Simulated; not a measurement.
Level of theory: DFT, PBE, scalar-relativistic, no spin polarisation; plane waves to 420 eV with PAW datasets, Γ-centred 6×6×10 mesh, 0.05 eV Gaussian smearing; PAW files: the program's generated set soft_2.

A crystal of composition YX, relaxed at this level of theory, gives this pattern between 10° and 80°.

Cu Kα1 powder pattern (kinematic, no thermal factors).
```
2θ (°)  relative intensity
 23.49                   3
 33.46                 100
 48.05                  18
 54.15                   1
 59.82                  37
 70.31                  11
```

**Question.** Which lattice and cell does the pattern come from?

**Answer.** Cubic, space group Pm-3m (No. 221), a = 3.784 Å, b = 3.784 Å, c = 3.784 Å, α = 90.00°, β = 90.00°, γ = 90.00°. The line positions fix the lattice at most, not the space group, and lines under 1 % of the strongest aren't listed; this is the group of the computed cell.

A compound YX has these computed properties.

| Property | Result |
| --- | --- |
| Band gap | zero (metallic) |
| Density of states at the Fermi level | 1.5 states/(eV·atom) |
| Bader charges | Y 1.38; X -1.38 e |
| Formation energy from the elements (0 K, uncorrected) | -1.18 eV/atom |
| Bulk modulus (Birch–Murnaghan) | 65 GPa |
| Pressure derivative B0′ | 4.4 |

Sites: Y on 1b, X on 1a.

**Question.** Which element is X?
A. Sn
B. Sb
C. I
D. Te

**Answer.** D. X is Te, so the compound is YTe.

This is a trial structure; measured cells of the compound in the Crystallography Open Database are in space group Fm-3m (rock salt).

Scalar-relativistic only: spin–orbit splittings of the heavy atoms' levels are missing.

Wall-clock times with 4 atoms in the input, where recorded: PBE fixed-volume relaxation (7 runs), 11 to 12 s each; PBE single point, 28 s. They ran on 2 threads of Arm Neoverse V2. Launch command: `dft run input.yaml --threads 2 --pin off --max-ram 2662MiB --backend cpu --events-out ev --progress --plain --runs-dir out`. This isn't a like-for-like benchmark. The hosts were shared, so the times are rough. The program was a development build.
